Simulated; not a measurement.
# Structure optimisation: calcium, hcp

Theory: DFT, BLYP, plane waves (420 eV) with PAW, scalar-relativistic. (PAW data from PBE, frozen cores regenerated.)

k-point mesh 9×9×5, Fermi-Dirac smearing 0.1 eV, no spin polarisation. Cell and atoms relax.

Starting structure:

```yaml
crystal:
  lattice:
    - [3.9515900202, 0.0, 0.0]
    - [-1.9757950101, 3.4221773429, 0.0]
    - [0.0, 0.0, 6.4529465031]
  atoms:
    - { symbol: Ca, position: [0.3333333333, 0.6666666667, 0.25] }
    - { symbol: Ca, position: [0.6666666667, 0.3333333333, 0.75] }
hamiltonian:
  xc: blyp
  pseudopotentials:
    kind: paw
    paw:
      Ca: "pseudopotentials/Ca.paw"
basis:
  ecutwfc: 420
  fft_grid_basis: typed
kpoints:
  mp_grid: { grid: [9, 9, 5], shift: [0, 0, 0] }
magnetization:
  spin_polarized: false
scf:
  occupations: { method: fermi_dirac, width: 0.1 }
relax:
  max_steps: 60
  f_tol: 0.01
  cell: {}
```

Question: What cell does the relaxation end in?

Answer: P6_3/mmc with a = 3.922 Å, c = 6.436 Å (c/a = 1.641); 42.87 Å³ per atom against 43.63 at the start (-1.7 %).

Question: How much energy does the relaxation gain?

Answer: 0.7 meV per atom.

The BLYP relaxation behind this (2 atoms in its input) took 4.1 s (wall time) on 2 threads of Intel Xeon Platinum 8488C (Sapphire Rapids). Launch command: `dft run input.yaml --threads 2 --pin off --max-ram 5120MiB --backend cpu --events-out ev --progress --plain --runs-dir out`. The host was shared with other jobs. The program was a development build.
